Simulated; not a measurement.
**Hg3Ru: rattling a relaxed structure**

Computed with DFT PBE, scalar-relativistic, plane waves, PAW. Settings: cutoff 420 eV, Γ-centred mesh 12×12×12 on the computed 4-atom cell, Gaussian smearing of 0.10 eV; no spin polarisation.

The cell below (4 atoms, Pm-3m (No. 221)) is relaxed within its symmetry. It is a trial structure, and others of Hg3Ru can lie lower.

```yaml
crystal:
  lattice:
    - [4.25111, 0.00000, 0.00000]
    - [0.00000, 4.25111, 0.00000]
    - [0.00000, 0.00000, 4.25111]
  atoms:
    - { symbol: Hg, position: [0.00000, 0.50000, 0.50000] }
    - { symbol: Hg, position: [0.50000, 0.00000, 0.50000] }
    - { symbol: Hg, position: [0.50000, 0.50000, 0.00000] }
    - { symbol: Ru, position: [0.00000, 0.00000, 0.00000] }
```

For the test a repeat of it with 8 atoms was strained at random by about 1.5 %, the atoms were moved at random (σ = 0.15 Å), and all was relaxed without symmetry on a coarse k mesh with 0.1 eV smearing.

For metals, differences of a few meV/atom aren't resolved. Spin–orbit coupling is left out.

**Question.** Does it come back?

**Answer.** It returns to Pm-3m (No. 221), within 1 meV/atom of the start's energy. No instability shows in this cell, though one random start can't exclude a very soft mode.

Cost: 3 runs of about 8 core-minutes in all, on Intel Xeon Platinum 8488C (Sapphire Rapids) (shared hosts).